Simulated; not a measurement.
**Zn, diamond: geometry optimisation**

The calculation used an electronic-structure code, DFT, PBE, plane waves (420 eV) with PAW, scalar-relativistic.

k-point mesh 10×10×10, Fermi-Dirac smearing 0.1 eV, no spin polarisation. Cell and atoms relax.

Starting structure:

```yaml
crystal:
  lattice:
    - [0.0, 2.7383746181, 2.7383746181]
    - [2.7383746181, 0.0, 2.7383746181]
    - [2.7383746181, 2.7383746181, 0.0]
  atoms:
    - { symbol: Zn, position: [0.125, 0.125, 0.125] }
    - { symbol: Zn, position: [0.875, 0.875, 0.875] }
hamiltonian:
  xc: pbe
  pseudopotentials:
    kind: paw
    paw:
      Zn: "pseudopotentials/Zn.paw"
basis:
  ecutwfc: 420
  fft_grid_basis: typed
kpoints:
  mp_grid: { grid: [10, 10, 10], shift: [0, 0, 0] }
magnetization:
  spin_polarized: false
scf:
  occupations: { method: fermi_dirac, width: 0.1 }
relax:
  max_steps: 60
  f_tol: 0.01
  cell: {}
```

Task: What cell does the relaxation end in?

Result: Fd-3m with a = 5.825 Å; 24.70 Å³ per atom against 20.53 at the start (20.3 %).

Task: How much energy does the relaxation gain?

Result: 83.1 meV per atom.

The PBE relaxation behind this (2 atoms in its input) took 16 s of wall time on one thread of Intel Xeon Platinum 8259CL (Skylake/Cascade Lake). Command: `dft run input.yaml --threads 1 --pin off --max-ram 3584MiB --backend cpu --events-out ev --progress --plain --runs-dir out`. The host was shared with other jobs. The program was a development build.
